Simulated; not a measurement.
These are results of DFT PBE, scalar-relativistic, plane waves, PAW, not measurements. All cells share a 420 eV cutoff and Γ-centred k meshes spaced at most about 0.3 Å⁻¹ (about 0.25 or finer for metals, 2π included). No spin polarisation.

Temperature and zero-point effects are left out.

Two relaxed structures of TiAl₃:

A.

Space group P6_3/mmc (No. 194). a = 5.577 Å, b = 5.577 Å, c = 4.716 Å, α = 90.00°, β = 90.00°, γ = 120.00°
```
atom  site  symmetry       x       y       z
  Ti    2d      -6m2  0.3333  0.6667  0.7500
  Al    6h       mm2  0.8342  0.6685  0.7500
```

B.

Space group I4/mmm (No. 139). a = 3.899 Å, b = 3.899 Å, c = 16.662 Å, α = 90.00°, β = 90.00°, γ = 90.00°
| atom | site | symmetry | x | y | z |
| --- | --- | --- | --- | --- | --- |
| Ti | 4e | 4mm | 0.0000 | 0.0000 | 0.1190 |
| Al | 4c | mmm. | 0.0000 | 0.5000 | 0.0000 |
| Al | 4d | -4m2 | 0.0000 | 0.5000 | 0.2500 |
| Al | 4e | 4mm | 0.5000 | 0.5000 | 0.1249 |

Question: Which form is favoured at zero pressure, and by what margin per atom?

Answer: B is lower, by 85 meV/atom. A has the Ni3Sn (D0_19) type, space group P6_3/mmc (No. 194), 15.9 Å³/atom and no gap on its mesh; B has Ti and Al ordered on fcc sites, space group I4/mmm (No. 139), 15.8 Å³/atom and no gap. Counting all near atoms (those within 1.25 times the shortest distance at each site), A and B both have Ti 12, Al 12. Both come from invented guesses.

Cells relaxed within their symmetry can be saddle points.
